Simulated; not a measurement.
input.yaml

```yaml
crystal:
  lattice:
    - [2.5084184508, 0.0, 0.0]
    - [0.0, 2.5084184508, 0.0]
    - [0.0, 0.0, 2.5084184508]
  atoms:
    - { symbol: Mo, position: [0.0, 0.0, 0.0] }
hamiltonian:
  xc: rpbe
  pseudopotentials:
    kind: paw
    paw:
      Mo: "pseudopotentials/Mo.paw"
basis:
  ecutwfc: 420
  fft_grid_basis: typed
kpoints:
  mp_grid: { grid: [13, 13, 13], shift: [0, 0, 0] }
magnetization:
  spin_polarized: false
scf:
  occupations: { method: fermi_dirac, width: 0.1 }
  lower_state_search: "off"
output:
  stress: true
```

Output

```
Engine: dft, aarch64-unknown-linux-gnu
Pseudopotentials: kind: paw
Pseudopotential: Mo, paw, valence charge 14, recommended cutoff 420 eV (normal) 
Functional definition: RPBE
  parameter kappa = 0.804
  parameter beta = 0.06672455060314922
  exchange = rpbe_x(kappa = kappa, mu = beta*pi^2/3)
  correlation = pbe_c(beta = beta)
Crystal: 1 atoms, lattice volume = 15.783 Å³
Basis set: ecut = 420 eV, 305 PW (Γ)
Bands: 11, of which v1, the nominal top of the filled ones, is band 7 counted from 1 (6 counted from 0)
Symmetry: 48 space group operations
Space group: Pm-3m (ITA 221), of the structure as read, at distance tolerance 2.5e-5 Å
k-points: 84 of 2197
Non-local potential: Mo, projectors of the file, l = 0: 3, l = 1: 2, l = 2: 2, l = 3: 1
PAW form: soft (Blöchl's): semilocal exchange-correlation on the pseudo side does not see the compensation charge
PAW frozen core: Mo, regenerated for the run's functional, and the local potential with it (the file was generated under x = pbe(κ = 0.804, μ = 0.2195149727645171), c = pbe(β = 0.06672455060314922))
PAW one-centre angular grid: Mo, 590 points (default); XC on 64 Gauss nodes
Initial density: superposition of atomic densities (neutral atoms: chi_scale 0, normalization atom), corrected by the library's trained network
Initial wavefunctions: pseudopotential atomic-orbital guess
Functional: x = rpbe, c = pbe(β = 0.06672455060314922)
SCF iter   1: F=—  HF=-4961.749871 eV  |F-HF|=—  |Δ(HF+E_count)|=         —  Δρ=3.67e-3  dr2=1.04e-3  ethr=1.77e-3  ⟨swp⟩=5.0  Hψ=5432  notcnv=0
SCF iter   2: F=—  HF=-4961.750011 eV  |F-HF|=—  |Δ(HF+E_count)|=   1.40e-4  Δρ=2.20e-3  dr2=3.48e-4  ethr=7.41e-6  ⟨swp⟩=1.8  Hψ=1789  notcnv=0
SCF iter   3: F=—  HF=-4961.750263 eV  |F-HF|=—  |Δ(HF+E_count)|=   2.51e-4  Δρ=3.19e-4  dr2=1.50e-5  ethr=2.49e-6  ⟨swp⟩=2.2  Hψ=1087  notcnv=0
SCF iter   4: F=—  HF=-4961.750260 eV  |F-HF|=—  |Δ(HF+E_count)|=   3.03e-6  Δρ=6.42e-5  dr2=1.19e-7  ethr=1.07e-7  ⟨swp⟩=2.9  Hψ=1515  notcnv=0
iter 5 did not close the SCF: its close was put off for the readings that it lacked (scf_convergence_deferred on its scf_iter line)
SCF iter   5: F=-4961.750260 eV  HF=-4961.750260 eV  |F-HF|=2.76e-8  |Δ(HF+E_count)|=   8.68e-8  Δρ=1.56e-5  dr2=3.51e-8  ethr=8.47e-10  ⟨swp⟩=2.0  Hψ=1193  notcnv=0
SCF iter   6: F=-4961.750260 eV  HF=-4961.750260 eV  |F-HF|=1.61e-10  |Δ(HF+E_count)|=   1.29e-8  Δρ=1.37e-6  dr2=2.26e-10  ethr=2.51e-10  ⟨swp⟩=2.1  Hψ=3219  notcnv=0
SCF 1 converged in 6 iterations: F = -4961.750260 eV  dr2 = 2.26e-10
SCF converged after 6 iterations
Free energy (F): -4961.750260 eV
Harris-Foulkes:  -4961.750260 eV  (|F-HF|=1.61e-10)
Internal energy: -4961.728415 eV  (E = F + TS)
E sigma→0 (E₀):  -4961.739337 eV
Entropy (-TS):   -0.021845 eV (-21.845 meV/atom)
Fermi energy:    20.800295 eV
--- Per-component energies (eV) ---
  E_band       = -56.970866
  E_kinetic    = 445.814854
  E_local      = -852.168976  (includes V_loc(G=0)·N_el)
  E_nonlocal   = 144.901720
  E_hartree    = 289.745352
  E_xc         = -184.425307
  E_vxc        = -230.029716  (∫ρ·V_xc dr)
  E_paw        = -3209.321724  (= ΣΔE_a)
  E_vpaw       = -144.979039  (= ΣTr[D̂ρ^β])
  E_aug_tail   = 0.000044  (compensation charges beyond the density's cutoff)
  E_ewald      = -1596.183294
  E_core_change = -0.091083  (= ΣΔE_core)
  E_smearing   = -0.021845  (= −TS)
  E_closure    = -0.000000  (closes the sum)
  Σ components = -4961.750260   (vs F -4961.750260, Δ=0.00e0)
--- Stress (GPa, compression-positive) ---
       29.393455       0.000000       0.000000
        0.000000      29.393455       0.000000
        0.000000       0.000000      29.393455
  P = ⅓ Tr σ = 29.3935 GPa (293.935 kbar)
```

Timing: the RPBE equation of state behind this took 0.68 s of wall time on 2 threads (processor not recorded). The program was a development build.
